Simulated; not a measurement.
# How the conductance of Cu/BN/Ni changes with thickness

Aim: the conductance of Cu/BN/Ni junctions as the barrier thickens. The lower electrode is Cu fcc(111), the upper one Ni fcc(111); the barrier is BN wurtzite(0001) (whole bilayers). In the first transport cell, after relaxation, the nearest pair of electrode and barrier is Cu–N at 2.00 Å, along the normal, at the lower face and Ni–N at 2.24 Å, along the normal, at the upper one. All share a net of side 2.567 Å, which strains the lower electrode by +0.0 %, the upper one by +3.1 % and the barrier by +0.3 %, against typed lattice constants near PBE's. The first steps treat the bulk electrodes alone.

Program: an electronic-structure code. Level of theory: PBE DFT, plane waves, PAW files, in the first sound run; inputs show where later runs differ. Results are calculated unless marked as measured.

## (1) Starting point

The structure is cubic, space group Fm-3m (No. 225). The conventional cell has a = 3.630 Å, b = 3.630 Å, c = 3.630 Å, α = 90.00°, β = 90.00°, γ = 90.00°. Cu has 12 Cu at 2.57 Å nearest.

## (2) The strained electrode, electrode Cu fcc(111), spin none

The electrode is held to the junction's net and relaxed along the normal; its spacing is used for the ideal lead layers.

input.yaml reads:

```yaml
crystal:
  lattice:
    - [2.567, 0.0, 0.0]
    - [-1.2835, 2.2230872115, 0.0]
    - [0.0, 0.0, 6.2869974147]
  atoms:
    - { symbol: Cu, position: [0.0, 0.0, 0.0] }
    - { symbol: Cu, position: [0.3333333333, 0.6666666667, 0.3333333333] }
    - { symbol: Cu, position: [0.6666666667, 0.3333333333, 0.6666666667] }
kpoints:
  mp_grid: { grid: [18, 18, 5] }
scf:
  occupations: { method: fermi_dirac, width: 0.1 }
  max_iter: 150
hamiltonian:
  xc: pbe
relax:
  f_tol: 0.01
  max_steps: 40
  cell: { fix: [a, b, angles] }
```

Run with:

```bash
$ dft run input.yaml --threads 4 --pin off --max-ram 12288MiB --backend cpu --events-out ev --progress --plain --runs-dir out
```

Numbers of over 12 decimals in the logs are rounded to 6 here.

What it wrote:

```text
Engine: dft, aarch64-unknown-linux-gnu
Pseudopotentials: kind: paw
Pseudopotential: Cu, paw, valence charge 19, recommended cutoff 420 eV (normal), Cu.paw
Functional definition: PBE
  parameter kappa = 0.804
  parameter beta = 0.066725
  exchange = pbe_x(kappa = kappa, mu = beta*pi^2/3)
  correlation = pbe_c(beta = beta)
Crystal: 3 atoms, lattice volume = 35.878 Å³
Basis set: ecut = 420 eV, 723 PW (Γ), exchange–correlation on 36×36×90 points (8 copies of the dense FFT grid, shifted against one another)
Bands: 35, of which v1, the nominal top of the filled ones, is band 29 counted from 1 (28 counted from 0)
Symmetry: 36 space group operations
Space group: R-3m (ITA 166), of the structure as read, at distance tolerance 3.3e-5 Å
k-points: 165 of 1620
Non-local potential: Cu, projectors of the file, l = 0: 3, l = 1: 2, l = 2: 3, l = 3: 1
PAW form: soft (Blöchl's): semilocal exchange-correlation on the pseudo side does not see the compensation charge
PAW one-centre angular grid: Cu, 590 points (default); XC on 64 Gauss nodes
Initial density: superposition of atomic densities (neutral atoms: chi_scale 0, normalization atom), corrected by the library's trained network
Initial wavefunctions: pseudopotential atomic-orbital guess
Functional: x = pbe(κ = 0.804, μ = 0.219515), c = pbe(β = 0.066725)
SCF iter   1: F=—  HF=-19875.537766 eV  |F-HF|=—  |Δ(HF+E_count)|=         —  Δρ=7.40e-4  dr2=5.03e-5  ethr=1.77e-3  ⟨swp⟩=5.1  Hψ=18777  notcnv=0  defer=60
preconditioner: auto → Kerker (q_TF=auto, 2.947 Å⁻¹)  [metal: Δε(μ)=0.026 eV  Ē_g=11.183 eV  σ=0.100 eV  W_gap=0.06  n_scr=10 (ndim 8)  ℏωp=35.6 eV  f_vac=0.000  D(μ)=0.91/eV (n_scr^D=4)]
SCF iter   2: F=—  HF=-19875.538172 eV  |F-HF|=—  |Δ(HF+E_count)|=   4.05e-4  Δρ=4.70e-4  dr2=2.92e-5  ethr=8.82e-8  ⟨swp⟩=3.1  Hψ=15104  notcnv=0  defer=62
SCF iter   3: F=—  HF=-19875.538219 eV  |F-HF|=—  |Δ(HF+E_count)|=   4.76e-5  Δρ=1.78e-4  dr2=3.69e-6  ethr=5.11e-8  ⟨swp⟩=2.0  Hψ=8313  notcnv=0  defer=62
SCF iter   4: F=—  HF=-19875.538221 eV  |F-HF|=—  |Δ(HF+E_count)|=   1.35e-6  Δρ=4.95e-5  dr2=5.03e-7  ethr=6.47e-9  ⟨swp⟩=2.1  Hψ=8509  notcnv=0  defer=62
iter 5 did not close the SCF: its close was put off for the readings that it lacked (scf_convergence_deferred on its scf_iter line)
SCF iter   5: F=-19875.538221 eV  HF=-19875.538221 eV  |F-HF|=8.15e-10  |Δ(HF+E_count)|=   2.88e-7  Δρ=1.40e-5  dr2=4.79e-8  ethr=8.83e-10  ⟨swp⟩=2.0  Hψ=8146  notcnv=0  defer=62
SCF iter   6: F=-19875.538221 eV  HF=-19875.538221 eV  |F-HF|=1.27e-10  |Δ(HF+E_count)|=   1.95e-8  Δρ=3.15e-6  dr2=2.46e-9  ethr=8.40e-11  ⟨swp⟩=2.3  Hψ=17912  notcnv=0
SCF 1 converged in 6 iterations: F = -19875.538221 eV  dr2 = 2.46e-9
  greatest PAW one-centre occupation: 1.000 electrons in one spin orbital (limit 2), on the Cu atom at site 2 (counted from 0), in its partial waves of l = 0
relax step   1: F+E_penalty+E_count = -19875.53822092 eV  Δ(F+E_penalty+E_count) = +0.000e0 eV  max|allowed force component| = 3.010e-27 eV/Å  Δτ_max = 0.0000 Å  P = -0.003 GPa  Ω = 35.878 Å³  fix = [a, b, alpha, beta, gamma]  reactions: a +0.056, b +0.056 GPa  (6 SCF iters, dr2 threshold 1.00e-7 eV, accepted)
Crystal: 3 atoms, lattice volume = 35.870 Å³
Initial density: handed on by an earlier stage of this run
Initial wavefunctions: those handed on with the density
iter 1 solved again at ethr=2.47e-9 eV; its pass at ethr=3.10e-3 eV (dr2=1.41e-6 eV) is discarded
SCF iter   1: F=—  HF=-19875.538223 eV  |F-HF|=—  |Δ(HF+E_count)|=         —  Δρ=8.13e-5  dr2=1.48e-6  ethr=2.47e-9  ⟨swp⟩=2.1  Hψ=23911  notcnv=0
preconditioner: auto → Kerker (q_TF=auto, 2.947 Å⁻¹)  [metal: Δε(μ)=0.027 eV  Ē_g=11.183 eV  σ=0.100 eV  W_gap=0.07  n_scr=10 (ndim 8)  ℏωp=35.6 eV  f_vac=0.000  D(μ)=0.91/eV (n_scr^D=4)]
SCF iter   2: F=—  HF=-19875.538231 eV  |F-HF|=—  |Δ(HF+E_count)|=   8.03e-6  Δρ=1.92e-5  dr2=1.05e-7  ethr=2.47e-9  ⟨swp⟩=2.2  Hψ=7637  notcnv=0
SCF iter   3: F=—  HF=-19875.538231 eV  |F-HF|=—  |Δ(HF+E_count)|=   4.83e-8  Δρ=1.36e-5  dr2=5.30e-8  ethr=1.84e-10  ⟨swp⟩=2.3  Hψ=8716  notcnv=0
iter 4 did not close the SCF: its close was put off for the readings that it lacked (scf_convergence_deferred on its scf_iter line)
SCF iter   4: F=-19875.538231 eV  HF=-19875.538231 eV  |F-HF|=1.77e-9  |Δ(HF+E_count)|=   7.61e-9  Δρ=2.83e-6  dr2=1.16e-9  ethr=9.30e-11  ⟨swp⟩=2.1  Hψ=7445  notcnv=0
iter 5 did not close the SCF: its close was put off for the readings that it lacked (scf_convergence_deferred on its scf_iter line)
SCF iter   5: F=-19875.538231 eV  HF=-19875.538231 eV  |F-HF|=7.28e-12  |Δ(HF+E_count)|=   2.79e-9  Δρ=5.33e-7  dr2=7.20e-11  ethr=2.04e-12  ⟨swp⟩=2.0  Hψ=10513  notcnv=0
SCF iter   6: F=-19875.538231 eV  HF=-19875.538231 eV  |F-HF|=3.64e-12  |Δ(HF+E_count)|=  2.55e-11  Δρ=1.23e-7  dr2=3.95e-12  ethr=1.00e-12  ⟨swp⟩=1.8  Hψ=13320  notcnv=0
SCF 2 converged in 6 iterations: F = -19875.538231 eV  dr2 = 3.95e-12
relax step   2: F+E_penalty+E_count = -19875.53823106 eV  Δ(F+E_penalty+E_count) = -1.014e-5 eV  max|allowed force component| = 1.007e-27 eV/Å  Δτ_max = 0.0000 Å  P = +0.026 GPa  Ω = 35.870 Å³  energy of the carried Pulay correction = +5.671e-6 eV  fix = [a, b, alpha, beta, gamma]  reactions: a +0.074, b +0.074 GPa  (6 SCF iters, dr2 threshold 3.66e-8 eV, accepted)
Crystal: 3 atoms, lattice volume = 35.860 Å³
iter 1 solved again at ethr=4.58e-9 eV; its pass at ethr=3.10e-3 eV (dr2=2.61e-6 eV) is discarded
SCF iter   1: F=—  HF=-19875.538233 eV  |F-HF|=—  |Δ(HF+E_count)|=         —  Δρ=1.10e-4  dr2=2.74e-6  ethr=4.58e-9  ⟨swp⟩=2.1  Hψ=23613  notcnv=0
preconditioner: auto → Kerker (q_TF=auto, 2.947 Å⁻¹)  [metal: Δε(μ)=0.029 eV  Ē_g=11.185 eV  σ=0.100 eV  W_gap=0.07  n_scr=10 (ndim 8)  ℏωp=35.6 eV  f_vac=0.000  D(μ)=0.91/eV (n_scr^D=4)]
SCF iter   2: F=—  HF=-19875.538241 eV  |F-HF|=—  |Δ(HF+E_count)|=   7.87e-6  Δρ=2.53e-5  dr2=1.88e-7  ethr=4.58e-9  ⟨swp⟩=2.2  Hψ=7833  notcnv=0
SCF iter   3: F=—  HF=-19875.538241 eV  |F-HF|=—  |Δ(HF+E_count)|=   8.35e-8  Δρ=1.80e-5  dr2=9.72e-8  ethr=3.30e-10  ⟨swp⟩=2.3  Hψ=8907  notcnv=0
iter 4 did not close the SCF: its close was put off for the readings that it lacked (scf_convergence_deferred on its scf_iter line)
SCF iter   4: F=-19875.538241 eV  HF=-19875.538241 eV  |F-HF|=2.99e-9  |Δ(HF+E_count)|=   1.49e-8  Δρ=3.98e-6  dr2=2.50e-9  ethr=1.70e-10  ⟨swp⟩=2.1  Hψ=7446  notcnv=0
iter 5 did not close the SCF: its close was put off for the readings that it lacked (scf_convergence_deferred on its scf_iter line)
SCF iter   5: F=-19875.538241 eV  HF=-19875.538241 eV  |F-HF|=1.46e-11  |Δ(HF+E_count)|=   4.65e-9  Δρ=8.49e-7  dr2=2.02e-10  ethr=4.39e-12  ⟨swp⟩=2.0  Hψ=10501  notcnv=0
SCF iter   6: F=-19875.538241 eV  HF=-19875.538241 eV  |F-HF|=3.64e-12  |Δ(HF+E_count)|=  4.73e-11  Δρ=2.03e-7  dr2=1.15e-11  ethr=1.00e-12  ⟨swp⟩=2.0  Hψ=15112  notcnv=0
SCF 3 converged in 6 iterations: F = -19875.538241 eV  dr2 = 1.15e-11
relax step   3: F+E_penalty+E_count = -19875.53824110 eV  Δ(F+E_penalty+E_count) = -1.004e-5 eV  max|allowed force component| = 8.975e-29 eV/Å  Δτ_max = 0.0000 Å  P = +0.066 GPa  Ω = 35.860 Å³  energy of the carried Pulay correction = +1.346e-5 eV  fix = [a, b, alpha, beta, gamma]  reactions: a +0.099, b +0.099 GPa  (6 SCF iters, dr2 threshold 1.23e-8 eV, accepted)
Initial wavefunctions: pseudopotential atomic-orbital guess (no wavefunctions were taken with the density)
iter 1 solved again at ethr=6.52e-10 eV; its pass at ethr=3.10e-3 eV (dr2=3.71e-7 eV) is discarded
SCF iter   1: F=—  HF=-19875.538219 eV  |F-HF|=—  |Δ(HF+E_count)|=         —  Δρ=1.58e-6  dr2=1.31e-10  ethr=6.52e-10  ⟨swp⟩=4.2  Hψ=39779  notcnv=0
preconditioner: auto → Kerker (q_TF=auto, 2.947 Å⁻¹)  [metal: Δε(μ)=0.028 eV  Ē_g=11.186 eV  σ=0.100 eV  W_gap=0.07  n_scr=10 (ndim 8)  ℏωp=35.6 eV  f_vac=0.000  D(μ)=0.91/eV (n_scr^D=4)]
SCF iter   2: F=—  HF=-19875.538227 eV  |F-HF|=—  |Δ(HF+E_count)|=   8.22e-6  Δρ=1.49e-6  dr2=4.68e-10  ethr=1.00e-12  ⟨swp⟩=2.1  Hψ=10686  notcnv=0
SCF iter   3: F=—  HF=-19875.538227 eV  |F-HF|=—  |Δ(HF+E_count)|=  1.09e-11  Δρ=5.49e-7  dr2=6.18e-11  ethr=1.00e-12  ⟨swp⟩=1.0  Hψ=5775  notcnv=0
iter 4 did not close the SCF: its close was put off for the readings that it lacked (scf_convergence_deferred on its scf_iter line)
SCF iter   4: F=-19875.538227 eV  HF=-19875.538227 eV  |F-HF|=7.28e-12  |Δ(HF+E_count)|=  1.82e-11  Δρ=1.61e-7  dr2=5.41e-12  ethr=1.00e-12  ⟨swp⟩=1.0  Hψ=5775  notcnv=0
iter 5 did not close the SCF: its close was put off for the readings that it lacked (scf_convergence_deferred on its scf_iter line)
SCF iter   5: F=-19875.538227 eV  HF=-19875.538227 eV  |F-HF|=3.64e-12  |Δ(HF+E_count)|=    0.00e0  Δρ=4.92e-8  dr2=5.90e-13  ethr=1.00e-12  ⟨swp⟩=1.0  Hψ=5775  notcnv=0
iter 6 did not close the SCF: its close was put off for the readings that it lacked (scf_convergence_deferred on its scf_iter line)
SCF iter   6: F=-19875.538227 eV  HF=-19875.538227 eV  |F-HF|=7.28e-12  |Δ(HF+E_count)|=  3.64e-12  Δρ=1.15e-8  dr2=3.75e-14  ethr=1.00e-12  ⟨swp⟩=1.0  Hψ=5775  notcnv=0
iter 7 did not close the SCF: its close was put off for the readings that it lacked (scf_convergence_deferred on its scf_iter line)
SCF iter   7: F=-19875.538227 eV  HF=-19875.538227 eV  |F-HF|=3.64e-12  |Δ(HF+E_count)|=  3.64e-12  Δρ=1.42e-9  dr2=4.97e-16  ethr=1.00e-12  ⟨swp⟩=1.0  Hψ=5775  notcnv=0
SCF iter   8: F=-19875.538227 eV  HF=-19875.538227 eV  |F-HF|=3.64e-12  |Δ(HF+E_count)|=  3.64e-12  Δρ=4.09e-10  dr2=2.20e-17  ethr=1.00e-12  ⟨swp⟩=2.1  Hψ=15113  notcnv=0
SCF 4 converged in 8 iterations: F = -19875.538227 eV  dr2 = 2.20e-17
relax step   4: F+E_penalty+E_count = -19875.53822726 eV  Δ(F+E_penalty+E_count) = +1.384e-5 eV  max|allowed force component| = 4.926e-29 eV/Å  Δτ_max = 0.0000 Å  P = +0.067 GPa  Ω = 35.860 Å³  fix = [a, b, alpha, beta, gamma]  reactions: a +0.100, b +0.100 GPa  stress off target by 1.08e-3 GPa on what of the cell is left free  SCF on the basis re-selected at this cell (its energy is not comparable with the rows above)  (8 SCF iters)
basis re-selected at this cell: Δ(F+E_penalty+E_count) = +1.384e-5 eV, ΔP = +0.001 GPa vs the last step (what re-selecting the basis moved, of the pressure what is left beyond the Pulay correction that the steps carried, after the strain that the cell walked since its last selection, with what the two solves' SCF thresholds leave and, on support functions, any second-order correction that the steps lacked; it is no m [...]
SCF converged after 8 iterations
Free energy (F): -19875.538227 eV
Harris-Foulkes:  -19875.538227 eV  (|F-HF|=3.64e-12)
Internal energy: -19875.508208 eV  (E = F + TS)
E sigma→0 (E₀):  -19875.523218 eV
Entropy (-TS):   -0.030019 eV (-10.006 meV/atom)
Fermi energy:    16.528495 eV
--- Per-component energies (eV) ---
  E_band       = -1090.869654
  E_kinetic    = 899.393562
  E_local      = -12217.355679  (includes V_loc(G=0)·N_el)
  E_nonlocal   = 1169.646173
  E_hartree    = 5379.884713
  E_xc         = -268.458861
  E_vxc        = -346.425681  (∫ρ·V_xc dr)
  E_paw        = -4988.833286  (= ΣΔE_a)
  E_vpaw       = -1355.898184  (= ΣTr[D̂ρ^β])
  E_aug_tail   = 0.000731  (compensation charges beyond the density's cutoff)
  E_ewald      = -9849.785562
  E_smearing   = -0.030019  (= −TS)
  E_closure    = -0.000000  (closes the sum)
  Σ components = -19875.538227   (vs F -19875.538227, Δ=0.00e0)
--- Forces (eV/Å), atoms counted from 1 ---
  atom   1  Cu     0.00000000    -0.00000000     0.00000000
  atom   2  Cu     0.00000000    -0.00000000     0.00000000
  atom   3  Cu    -0.00000000    -0.00000000     0.00000000
  max |Σ_I F_I| component: 5.60e-29 eV/Å
--- Stress (GPa, compression-positive) ---
        0.099756       0.000000       0.000000
       -0.000000       0.099756      -0.000000
        0.000000      -0.000000       0.001082
  P = ⅓ Tr σ = 0.0669 GPa (0.669 kbar)
--- Relaxed structure (3 steps of the walk, 3 accepted, 1 SCFs on fresh bases) ---
  F+E_penalty+E_count = -19875.53822726 eV   max|allowed force component| = 4.926e-29 eV/Å   (the final SCF, on the basis selected at the relaxed cell)
  cell:  # Å, volume = 35.8600 Å³
    - [2.567000, 0, 0]
    - [-1.283500, 2.223087, 0]
    - [0, 0, 6.283883]
  atoms:
    - { symbol: Cu, position: [0, 0, 0] }
    - { symbol: Cu, position: [0.333333, 0.666667, 0.333333] }
    - { symbol: Cu, position: [0.666667, 0.333333, 0.666667] }
```

The job ended after 7.3 s (4 threads of Arm Neoverse V2, shared host; peak memory 0.46 GiB; 28 s of CPU time).

Little changed from the start: no atom moved by 0.005 Å and no cell edge by 0.1 %.

Numbers from this step:

* free energy: -19875.5382 eV
* Fermi energy: 16.53 eV
* pressure: 0.06686 GPa

(Continued in part 2 of 8.)

[Logs are printed without paths, hosts, clocks, repeated set-up lines and the standing remarks that a program may print on its own settings, such as how far it seeks lower states.]

[Hosts, paths, dates, database ids (printed as entryN), source tags and the programs' standing remarks are cut or masked in the printed files.]
